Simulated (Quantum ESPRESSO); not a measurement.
Crystal: NaTaO2.

```
Na Ta O
1.0
     1.55718    0.89904    5.65317
    -1.55718    0.89904    5.65317
     0.00000   -1.79808    5.65317
Na Ta O
1 1 2
Direct
  0.50000 0.50000 0.50000
  0.00000 0.00000 0.00000
  0.26670 0.26670 0.26670
  0.73330 0.73330 0.73330
```

The cell comes from a database or a generator and needn't be the stable form of this composition.

Below is the output of Quantum ESPRESSO 7.5 for this cell. Logs are shortened: lines on timing, memory, paths and dates and some standing lists are left out, and cuts for length are marked.

```text
This program is part of the open-source Quantum ESPRESSO suite
     for quantum simulation of materials; please cite
         "P. Giannozzi et al., J. Phys.:Condens. Matter 21 395502 (2009);
         "P. Giannozzi et al., J. Phys.:Condens. Matter 29 465901 (2017);
         "P. Giannozzi et al., J. Chem. Phys. 152 154105 (2020);
     in publications or presentations arising from this work. More details at

     IMPORTANT: XC functional enforced from input :
     Exchange-correlation= XC-000I-000I-109L-134L-000I-000I
                           (   0   0 109 134   0   0   0)
     Any further DFT definition will be discarded
     Please, verify this is what you really want

     Message from routine setup:
     using ibrav=0 with symmetry is DISCOURAGED, use correct ibrav instead

     K-points division:     npool     =       2
     Subspace diagonalization in iterative solution of the eigenvalue problem:
     a serial algorithm will be used

     G-vector sticks info
     --------------------
     sticks:   dense  smooth     PW     G-vecs:    dense   smooth      PW
     Sum        1789    1789    551                35859    35859    6143

     Using Slab Decomposition

     bravais-lattice index     =            0
     lattice parameter (alat)  =      11.2103  a.u.
     unit-cell volume          =     320.4490 (a.u.)^3
     number of atoms/cell      =            4
     number of atomic types    =            3
     number of electrons       =        34.00
     number of Kohn-Sham states=           28
     kinetic-energy cutoff     =      88.0000  Ry
     charge density cutoff     =     352.0000  Ry
     scf convergence threshold =      1.6E-07
     mixing beta               =       0.7000
     number of iterations used =           20  plain     mixing
     Exchange-correlation= XC-000I-000I-109L-134L-000I-000I
                           (   0   0 109 134   0   0   0)
     Hubbard projectors: ortho-atomic
     Hubbard parameters of DFT+U (Dudarev formulation) in eV:
     U(Ta-5d) =  7.0000

     Internal variables: lda_plus_u =T, lda_plus_u_kind = 0

     Internal variables: orbital_resolved =F, hub_pot_fix =F, apply_U = F
[... 327 lines left out ...]
       0.350  0.577 -0.629  0.387 -0.000
      -0.577  0.350  0.387  0.629 -0.000
     occupation matrix ns (before diag.):
       0.937 -0.000 -0.000 -0.000 -0.000
      -0.000  0.412 -0.000  0.000  0.176
[... 6 lines left out ...]
     eigenvectors (columns):
       1.000 -0.000 -0.000  0.000  0.000
       0.000 -0.337  0.573  0.643  0.381
       0.000  0.573  0.337 -0.381  0.643
       0.000  0.644  0.378  0.339 -0.572
       0.000 -0.378  0.644 -0.572 -0.339
     occupation matrix ns (before diag.):
       0.090  0.000  0.000 -0.000 -0.000
       0.000  0.175  0.000 -0.000 -0.064
       0.000  0.000  0.175 -0.064 -0.000
      -0.000 -0.000 -0.064  0.160  0.000
      -0.000 -0.064 -0.000  0.000  0.160

     Number of occupied Hubbard levels =    3.4103

 ------ SPIN UP ------------

          k = 0.0000 0.0000 0.0000 (  4447 PWs)   bands (ev):

   -56.5176 -40.2783 -23.1136 -22.9943 -22.9943 -12.2367 -12.1741 -12.1741
    -8.0258  -6.3566   3.1536   6.3640   6.3640   8.2027   8.7916   8.7916
    11.9681  12.0610  12.0610  12.9850  17.5847  18.7091  18.8722  18.8722
    23.7352  27.1436  27.1437  28.5928
[... 297 lines left out ...]
   -56.4913 -40.2654 -23.1399 -23.0820 -23.0221 -12.2408 -12.2078 -12.1810
    -7.6427  -6.5173   4.0500   5.7208   6.6015   7.6020   7.9645   8.3751
    11.5659  12.3751  12.5912  15.2165  16.0125  18.8879  19.0222  20.4552
    24.8461  25.7597  26.8604  27.8125

 ------ SPIN DOWN ----------

          k = 0.0000 0.0000 0.0000 (  4447 PWs)   bands (ev):

   -55.7464 -40.2556 -22.1059 -22.1059 -21.9457 -12.2355 -12.1694 -12.1694
    -7.8287  -6.3048   5.5386   6.7960   6.7960   8.3413   8.7983   8.7983
    13.6244  16.8709  16.8709  17.5036  18.4827  19.4416  19.6223  19.6223
    25.0364  27.8172  27.8174  28.7386
[... 297 lines left out ...]
   -55.7550 -40.2591 -22.2375 -22.1319 -21.9097 -12.2360 -12.2025 -12.1759
    -7.4748  -6.4554   6.1661   6.3224   6.9240   8.0416   8.1555   8.6030
    15.5287  16.3298  16.8867  17.2889  17.7924  19.5998  19.7863  21.4239
    25.4259  26.4141  27.2753  28.5545

     the Fermi energy is    13.2334 ev

!    total energy              =    -287.80092592 Ry
     estimated scf accuracy    <       0.00000005 Ry
     smearing contrib. (-TS)   =      -0.00023220 Ry
     internal energy E=F+TS    =    -287.80069372 Ry

     The total energy is F=E-TS. E is the sum of the following terms:
     one-electron contribution =     -99.60593879 Ry
     hartree contribution      =      66.81740203 Ry
     xc contribution           =     -60.76559513 Ry
     ewald contribution        =    -194.64191527 Ry
     Hubbard energy            =       0.39535345 Ry

     total magnetization       =     2.00 Bohr mag/cell
     absolute magnetization    =     2.06 Bohr mag/cell

     convergence has been achieved in  10 iterations

     Forces acting on atoms (cartesian axes, Ry/au):

     atom    1 type  1   force =     0.00000000    0.00000000    0.00000000
     atom    2 type  2   force =     0.00000000    0.00000000    0.00000000
     atom    3 type  3   force =    -0.00000000    0.00000000   -0.07448311
     atom    4 type  3   force =     0.00000000   -0.00000000    0.07448311

     Total force =     0.105335     Total SCF correction =     0.000066

     Computing stress (Cartesian axis) and pressure

          total   stress  (Ry/bohr**3)                   (kbar)     P=      174.76
   0.00143498   0.00000000   0.00000000          211.09        0.00        0.00
   0.00000000   0.00143498   0.00000000            0.00      211.09        0.00
   0.00000000   0.00000000   0.00069395            0.00        0.00      102.08

=------------------------------------------------------------------------------=
   JOB DONE.
=------------------------------------------------------------------------------=
```

Task: What input gives this log?

Result: Single point with PW91+U, collinear spin, ferromagnetic start. The files as run (others can give the same):

pw.in
```
&CONTROL
  calculation = 'scf'
  prefix = 'pwscf'
  outdir = './tmp'
  pseudo_dir = './pseudo'
  tprnfor = .true.
  tstress = .true.
  disk_io = 'nowf'
/
&SYSTEM
  ibrav = 0
  nat = 4
  ntyp = 3
  ecutwfc = 88
  nbnd = 28
  input_dft = 'XC-000I-000I-109L-134L-000I-000I'
  occupations = 'smearing'
  smearing = 'gaussian'
  degauss = 0.00367493
  nspin = 2
  starting_magnetization(1) = 0
  starting_magnetization(2) = 0.1538
  starting_magnetization(3) = 0
/
&ELECTRONS
  conv_thr = 1.6d-07
  electron_maxstep = 100
  mixing_beta = 0.7
  mixing_ndim = 20
/
ATOMIC_SPECIES
Na    22.9898 Na.upf
Ta   180.9479 Ta.upf
O     15.9990 O.upf
CELL_PARAMETERS angstrom
   1.5571835500    0.8990403400    5.6531705200
  -1.5571835500    0.8990403400    5.6531705200
   0.0000000000   -1.7980806900    5.6531705200
ATOMIC_POSITIONS crystal
Na     0.5000000000    0.5000000000    0.5000000000
Ta     0.0000000000    0.0000000000    0.0000000000
O      0.2667000000    0.2667000000    0.2667000000
O      0.7333000000    0.7333000000    0.7333000000
K_POINTS automatic
7 7 7 0 0 0
HUBBARD {ortho-atomic}
U Ta-5d 7.0
```

Potentials or basis: PseudoDojo 0.5 SR PBE standard.
Run with:
```bash
$ OMP_NUM_THREADS=1 mpirun -n 2 pw.x -nk 2 -in pw.in > pw.out
```

Caveat: the k mesh is coarse; the potentials were made for another functional, which shifts forces and pressure.

Cost: the PW91+U single point behind this (4 atoms in its input) took 5 min of wall time on 2 MPI ranks of Arm Neoverse V1. The host was shared with other jobs.
